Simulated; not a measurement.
**A B vacancy in zincblende BAs, 63 atoms, charge −1**

Theory: DFT, PBEsol, PAW, plane waves.

Command:

```sh
dft run in.yaml --threads 8 --pin off --max-ram 118750MiB --runs-dir r --events-out ev --progress --plain --backend cuda --devices 0,
```

The input less its lattice and atoms (starting moments on atoms near the defect: 2 μB in all):

```yaml
crystal:
  symmetry: { detect: false }
kpoints:
  mp_grid: { grid: [1, 1, 1], shift: [0.25, 0.25, 0.25] }
hamiltonian:
  xc: pbesol
total_charge: -1
magnetization:
  spin_polarized: true
scf:
  occupations: { method: fermi_dirac, width: 0.01 }
relax:
  f_tol: 0.03
  max_steps: 80
  escape_saddle: false
  adjacent_minimum: "off"
output:
  forces: true
  eigenvalues: true
  populations: true
  charged_corrections: { epsilon: 9.8 }
```

Start:

```
B As
1.0
     9.53576    0.00000    0.00000
     0.00000    9.53576    0.00000
     0.00000    0.00000    9.53576
B As
31 32
Direct
  0.00099 0.00254 0.00055
  0.99646 0.99806 0.49838
  0.99940 0.49682 0.99936
  0.99705 0.50229 0.50075
  0.50421 0.99953 0.99672
  0.50305 0.00075 0.50354
  0.49736 0.49841 0.99916
  0.24606 0.24957 0.00174
  0.24962 0.25056 0.49829
  0.24721 0.75391 0.00258
  0.24911 0.75000 0.50229
  0.75008 0.25074 0.99716
  0.75060 0.24776 0.49983
  0.74864 0.75247 0.00312
  0.74943 0.74887 0.49825
  0.25162 0.00078 0.24782
  0.24704 0.00075 0.74970
  0.24879 0.50245 0.24858
  0.24859 0.49685 0.74690
  0.75179 0.00277 0.25016
  0.75180 0.99784 0.74603
  0.75098 0.50050 0.24941
  0.75308 0.50024 0.74878
  0.99928 0.25003 0.25220
  0.99923 0.25089 0.74875
  0.99653 0.74809 0.24999
  0.00148 0.75150 0.75179
  0.49598 0.24941 0.25044
  0.50295 0.24982 0.74962
  0.49943 0.74672 0.24972
  0.49964 0.75004 0.74758
  0.13033 0.12308 0.12498
  0.12181 0.12501 0.62342
  0.12468 0.62536 0.12418
  0.12473 0.62687 0.62574
  0.62699 0.12445 0.12614
  0.62193 0.12539 0.62550
  0.62185 0.62482 0.12734
  0.62378 0.62537 0.62948
  0.37857 0.37548 0.12225
  0.37128 0.37605 0.62645
  0.37192 0.87176 0.12489
  0.37375 0.87391 0.61948
  0.87761 0.37273 0.12508
  0.87516 0.37374 0.62768
  0.87946 0.87358 0.12381
  0.87715 0.87656 0.62504
  0.37641 0.12675 0.37488
  0.37707 0.12425 0.87462
  0.37617 0.62163 0.37504
  0.37515 0.62651 0.87420
  0.87425 0.12226 0.37506
  0.87535 0.12678 0.87414
  0.87422 0.62893 0.37511
  0.87247 0.62426 0.87358
  0.12927 0.37497 0.37186
  0.12722 0.37735 0.87278
  0.12456 0.87248 0.37496
  0.12436 0.87807 0.87596
  0.62648 0.37184 0.37806
  0.62465 0.37421 0.87017
  0.62312 0.87588 0.37948
  0.63013 0.87600 0.87898
```

Steps:

```
 step  energy less the first (eV)  largest force component (eV/Å)
start                       0.000                           1.234
    1                      -0.776                           0.516
    2                      -0.915                           0.121
    3                      -0.920                           0.006
```

A structure on the way, about -0.78 eV from the start:

```xyz
63
Lattice="9.5358 0.0000 0.0000 0.0000 9.5358 0.0000 0.0000 0.0000 9.5358" Properties=species:S:1:pos:R:3 pbc="T T T"
B     0.0078    9.5280    9.5338
B     9.5220    0.0008    4.7776
B     0.0074    4.7697    9.5344
B     9.5277    4.7927    4.7703
B     4.7923    0.0006    9.5211
B     4.7771    9.5292    4.7707
B     4.7573    4.7616    0.0026
B     2.3878    2.3799    0.0049
B     2.3940    2.4054    4.7647
B     2.3854    7.1583    0.0159
B     2.4015    7.1478    4.7760
B     7.1489    2.3873    9.5329
B     7.1274    2.3975    4.7568
B     7.1364    7.1661    9.5242
B     7.1241    7.1246    4.7908
B     2.3928    0.0062    2.3694
B     2.3822    9.5337    7.1380
B     2.3830    4.7902    2.3931
B     2.3929    4.7362    7.1354
B     7.1515    0.0267    2.3958
B     7.1598    9.5203    7.1457
B     7.1430    4.7673    2.3940
B     7.1353    4.8018    7.1260
B     9.5317    2.3975    2.3941
B     9.5238    2.4008    7.1298
B     9.5161    7.1429    2.3946
B     9.5320    7.1513    7.1525
B     4.7687    2.3980    2.3964
B     4.7864    2.3999    7.1381
B     4.7530    7.1129    2.4023
B     4.8191    7.0943    7.1142
As    1.2072    1.1940    1.1873
As    1.1922    1.2059    5.9490
As    1.1919    5.9585    1.2004
As    1.2066    5.9664    5.9680
As    5.9564    1.1935    1.2002
As    5.9474    1.1842    5.9580
As    5.9565    5.9661    1.2050
As    5.8713    5.8495    5.8630
As    3.5903    3.5875    1.1978
As    3.5982    3.6165    5.9223
As    3.5772    8.3292    1.1922
As    3.5977    8.3146    5.9594
As    8.3553    3.5822    1.1882
As    8.3275    3.5986    5.9609
As    8.3413    8.3365    1.1972
As    8.3402    8.3487    5.9492
As    3.5843    1.2128    3.5702
As    3.5935    1.1866    8.3310
As    3.6077    5.8893    3.6183
As    3.5899    5.9633    8.3299
As    8.3436    1.1930    3.5842
As    8.3513    1.2055    8.3448
As    8.3210    5.9780    3.5887
As    8.3294    5.9379    8.3356
As    1.2029    3.5905    3.5736
As    1.1993    3.5767    8.3409
As    1.1922    8.3426    3.5817
As    1.2007    8.3410    8.3368
As    5.9206    3.6139    3.6180
As    5.9668    3.5844    8.3268
As    5.9630    8.3308    3.5931
As    5.9502    8.3435    8.3448
```

End:

```xyz
63
Lattice="9.5358 0.0000 0.0000 0.0000 9.5358 0.0000 0.0000 0.0000 9.5358" Properties=species:S:1:pos:R:3 pbc="T T T"
B     0.0012    0.0010    9.5354
B     9.5335    9.5329    4.7794
B     9.5336    4.7806    9.5319
B     9.5342    4.7668    4.7657
B     4.7805    9.5330    9.5319
B     4.7670    9.5339    4.7657
B     4.7669    4.7669    9.5324
B     2.3890    2.3883    9.5332
B     2.3868    2.3862    4.7782
B     2.3893    7.1464    9.5342
B     2.3983    7.1388    4.7660
B     7.1459    2.3883    9.5342
B     7.1390    2.3974    4.7663
B     7.1515    7.1516    9.5302
B     7.1376    7.1377    4.8033
B     2.3890    9.5346    2.3876
B     2.3892    9.5353    7.1445
B     2.3861    4.7796    2.3844
B     2.3980    4.7676    7.1377
B     7.1459    9.5350    2.3876
B     7.1515    9.5311    7.1502
B     7.1391    4.7671    2.3966
B     7.1383    4.8048    7.1368
B     9.5348    2.3883    2.3875
B     0.0002    2.3886    7.1448
B     0.0001    7.1462    2.3875
B     9.5314    7.1516    7.1504
B     4.7794    2.3862    2.3849
B     4.7676    2.3982    7.1374
B     4.7674    7.1385    2.3968
B     4.8048    7.1379    7.1365
As    1.1953    1.1947    1.1938
As    1.1931    1.1925    5.9551
As    1.1927    5.9568    1.1910
As    1.1947    5.9611    5.9598
As    5.9564    1.1923    1.1915
As    5.9609    1.1945    5.9598
As    5.9611    5.9610    1.1933
As    5.8862    5.8855    5.8850
As    3.5801    3.5799    1.1963
As    3.5962    3.5963    5.9147
As    3.5776    8.3423    1.1938
As    3.5905    8.3325    5.9631
As    8.3427    3.5770    1.1934
As    8.3331    3.5898    5.9636
As    8.3422    8.3421    1.1936
As    8.3393    8.3390    5.9542
As    3.5805    1.1976    3.5790
As    3.5776    1.1947    8.3408
As    3.5959    5.9154    3.5945
As    3.5904    5.9649    8.3315
As    8.3425    1.1944    3.5761
As    8.3422    1.1947    8.3405
As    8.3330    5.9648    3.5888
As    8.3395    5.9558    8.3382
As    1.1980    3.5798    3.5787
As    1.1953    3.5771    8.3411
As    1.1953    8.3423    3.5761
As    1.1952    8.3422    8.3408
As    5.9171    3.5951    3.5941
As    5.9649    3.5900    8.3316
As    5.9644    8.3325    3.5890
As    5.9556    8.3393    8.3380
```

The run converged.

Time: 8.1 s of wall time on one NVIDIA GB300 with 8 processor threads, on a host shared with other runs; peak host memory 2 GiB.

(1) How much energy did the relaxation gain, and which atom moved most?

The moment started at 2 μB and ended at 2.0 μB; no other spin state is shown. The one k point has no symmetry partners, which can distort the end along one axis.

## Answers

(1) 0.92 eV in 3 steps, from a start with small random displacements; atom 39 (As) moved 0.15 Å, the median atom 0.04 Å (drift of the whole cell removed).
